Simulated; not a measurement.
What strain does to LuSb (zincblende)

LuSb built on the zincblende prototype, relaxed with r2SCAN in a plane-wave code. The symmetry is F-43m (No. 216, cubic); conventional cell a = 6.804 Å, 39.37 Å³ an atom. Around Lu lie 4 Sb at 2.95 Å; around Sb lie 4 Lu at 2.95 Å.

The axes x, y and z are those of this cell:
```yaml
crystal:
  lattice:
    - [0.00000, 3.40204, 3.40204]
    - [3.40204, 0.00000, 3.40204]
    - [3.40204, 3.40204, 0.00000]
  atoms:
    - { symbol: Lu, position: [0.00000, 0.00000, 0.00000] }
    - { symbol: Sb, position: [0.25000, 0.25000, 0.25000] }
```

Unstrained: With PBE the gap is 1.550 eV and direct, at X. r2SCAN gives a direct gap of 1.852 eV at X. HSE06 gives a direct gap of 2.214 eV at X. Meshes: PBE 6×6×6, r2SCAN 6×6×6, HSE06 4×4×4. Strains are changes of length per length, and xy shears are angles. After each strain the atoms were relaxed again with r2SCAN within the symmetry that the strain leaves, so tilts or polar shifts that break it weren't tested; points keep the names that they have in the unstrained zone. Spin-unpolarised throughout. Whether this structure exists isn't addressed.

Changes of the least gap in eV (an overlap counts as a negative gap):

| strain | volume change (%) | space group | PBE | r2SCAN | HSE06 | energy rise, r2SCAN (meV/atom) |
| --- | --- | --- | --- | --- | --- | --- |
| isotropic +2.73 % on every length | +8.4 | F-43m | +0.092 | +0.084 | +0.086 | 33.1 |
| biaxial -3.22 % in x and y, z held | -6.3 | I-4m2 | -0.223 | -0.220 | -0.234 | 23.6 |
| xy shear, engineering strain (angle) -5.72 % | -0.1 | Imm2 | -0.218 | -0.227 | -0.243 | 4.1 |

Isotropic +2.73 % on every length. HSE06: the gap goes from 2.214 to 2.300 eV (+0.086 eV); the edges move from X to U → X; least and direct gap lie within 0.04 eV, so its kind isn't settled. Stress change with r2SCAN, compression positive: xx -2.97, yy -2.97, zz -2.97 GPa.

Biaxial -3.22 % in x and y, z held. HSE06: the gap goes from 2.214 to 1.980 eV (-0.234 eV). Stress change with r2SCAN, compression positive: xx +3.19, yy +3.19, zz +3.07 GPa.

Xy shear, engineering strain (angle) -5.72 %. HSE06: the gap goes from 2.214 to 1.971 eV (-0.243 eV). Stress change with r2SCAN, compression positive: xx -0.03, yy -0.03, zz -0.15, xy +0.58 GPa.

Spin-orbit coupling is left out, which matters wherever the heavy atoms make up the band edges.

The meshes of the hybrids are coarse, so their gaps aren't converged to the digits shown.

Wall times with 2 atoms in the input: PBE single point (4 runs), 1.2 to 3.2 s each; r2SCAN single point (4 runs), 2.3 to 8.6 s each; HSE06 single point (4 runs), 23 to 77 s each. They ran on 2 to 4 threads (processor not recorded). Each time covers all that its run computed. The program was a development build.
